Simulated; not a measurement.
BeS (zincblende), relaxed with r2SCAN, was run in a plane-wave code under altered settings. All numbers are computed, without spin polarisation but where a row says otherwise.

```xyz
2
Lattice="0.0000 2.4343 2.4343 2.4343 0.0000 2.4343 2.4343 2.4343 0.0000" Properties=species:S:1:pos:R:3 pbc="T T T"
Be    0.0000    0.0000    0.0000
S     1.2172    1.2172    1.2172
```

The base run's other keys:
```yaml
kpoints:
  mp_grid: { grid: [4, 4, 4] }
hamiltonian:
  xc: hse06
scf:
  occupations: { method: fixed }
  n_extra_bands: 4
```

It takes 9 iterations with 537 plane waves at 420 eV and 8 k points, and leaves a mean stress of -0.44 GPa. The gap over this mesh is 4.092 eV. It ran on 4 threads of Arm Neoverse V1, on a shared host.

Outcomes, with energy and stress as changes against the base:
```
                                     setting    outcome  ΔF (meV/atom)  Δ mean stress (GPa)  gap on the mesh (eV)  iterations  wall time
PBE hybrid, exx coeff -0.2, omega 0.2078 1/Å    refused              –                    –                     –           –     0.02 s
                   scf.exx.ecutfock_ratio: 2  converged            0.0                  0.0                 4.092           9      1.9 s
   PBE hybrid, exx coeff 0.05, omega 0.3 1/Å  converged              –                 +1.1                 3.272           8      1.9 s
    PBE hybrid, exx coeff 0.1, omega 0.5 1/Å  converged              –                 +1.0                 3.308           9        2 s
          scf.convergence.dr2_threshold: 0.0    refused              –                    –                     –           –     0.02 s
                   scf.occupations: cold 1.5  converged            0.0                  0.0                 4.092          19      2.2 s
```
A dash marks a value that wasn't obtained or can't be compared. Stress is positive in compression. The base took 1.9 s.

- PBE hybrid, exx coeff -0.2, omega 0.2078 1/Å. The input is refused before any iteration. Error: invalid value for `hamiltonian.xc.exx.coeff`: must be finite and in (0, 1]; got -0.2
- PBE hybrid, exx coeff 0.05, omega 0.3 1/Å. That is 5 % exact exchange, screened with ω = 0.3 1/Å, against HSE06's 25 % screened at 0.208 1/Å. The mean stress moves by +1.1 GPa and the gap on the mesh by -0.820 eV (to 3.272). Totals of different functionals aren't comparable.
- PBE hybrid, exx coeff 0.1, omega 0.5 1/Å. That is 10 % exact exchange, screened with ω = 0.5 1/Å, against HSE06's 25 % screened at 0.208 1/Å. The mean stress moves by +1.0 GPa and the gap on the mesh by -0.784 eV (to 3.308). Totals of different functionals aren't comparable.
- scf.convergence.dr2_threshold: 0.0. It is rejected at once. Error: invalid value for `scf.convergence.dr2_threshold`: must be finite and > 0; got 0 eV

Within 1 meV an atom, 0.1 GPa and 0.005 eV of the base stay: scf.exx.ecutfock_ratio: 2; scf.occupations: cold 1.5.

The stress of a hybrid is loosely converged in these runs.

The meshes of the hybrids are coarse, so their gaps aren't converged to the digits shown.
